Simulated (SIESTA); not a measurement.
Runs of SIESTA 5.4.2 on TePt. It takes space group P4_2/mmc (No. 131, tetragonal). Conventional cell: a = 4.772 Å, b = 4.772 Å, c = 5.941 Å, α = 90.00°, β = 90.00°, γ = 90.00°. Pt (site symmetry mmm) has 4 Te at 2.81 Å as nearest neighbours. Te (site symmetry -4m2) has 4 Pt at 2.81 Å and 2 Te at 2.97 Å as nearest neighbours. Measurements of this composition are mostly on another form, of space group No. 166.

```csv
task,level,potentials or basis,spin,U,fixed moment (μB),k mesh,smearing,hubbard projector method,U from the first cycle,broadening (eV),window from (eV),window to (eV),other keys,gap on the mesh (eV),pressure (GPa),moment (μB)
atomic charges,PBEsol,"PseudoDojo 0.4 standard (PBEsol files), SZP (energy shift 0.002 Ry)","collinear, zero start",-,-,5 × 5 × 4,methfessel-paxton 0.001 eV,-,-,-,-,-,smearing = methfessel-paxton; width = 0.001,none,(a),0.00
band structure,PBE+U,"PseudoDojo 0.4 standard (PBE files), SZP (energy shift 0.002 Ry)","collinear, antiferromagnetic start",Pt d U = 6.2 eV,0.0,5 × 5 × 4,fermi-dirac 0.05 eV,2,yes,-,-,-,-,-,-0.8,0.00
density of states,LDA,"PseudoDojo 0.4 standard (LDA files), DZP (energy shift 0.002 Ry)","collinear, zero start",-,-,"5 × 5 × 4, shifted",fermi-dirac 0.05 eV,-,-,0.1 eV,-10 eV,10 eV,diag = Divide-and-Conquer-2stage; kshift = 0.5,none,-7.7,0.00
single point,LDA+U,"PseudoDojo 0.4 standard (LDA files), DZP (energy shift 0.002 Ry)","collinear, random start",Pt d U = 1 eV,-,5 × 5 × 4,fermi-dirac 0.05 eV,1,-,-,-,-,-,none,-7.8,0.00
```

Alike in all rows: cell as given; grid cutoff 800 Ry; energy shift 0.002 Ry.

Task: Fill in the values left out.

Result: (a) -4.3.

Caveats: the basis of atomic orbitals isn't converged, which shifts pressures, moduli and gaps; short orbitals over semicore shells can move pressures by several GPa (some runs); the U is typed as a test and isn't derived for this compound (some runs); semicore shells carry a single zeta, which can move pressures by several GPa and volumes by a few percent (some runs); the total moment is fixed, so each spin has its own Fermi level (some runs).

A k mesh can miss the band edges, and the runs leave out spin-orbit coupling on Pt, Te.

A gap of «none» marks a metal or a gap under the smearing width.

Run times: 4 timed runs behind this (inputs of 4 atoms) took 97 s to 4.7 min of wall time each, on one thread of Arm Neoverse V1. Of these: LDA+U single point, 4.3 min; PBE+U band structure, 4.7 min. Launch command of the longest: `siesta < TePt.fdf > TePt.out 2>&1`. This isn't a like-for-like benchmark. The hosts were shared with other jobs, which can slow a run.
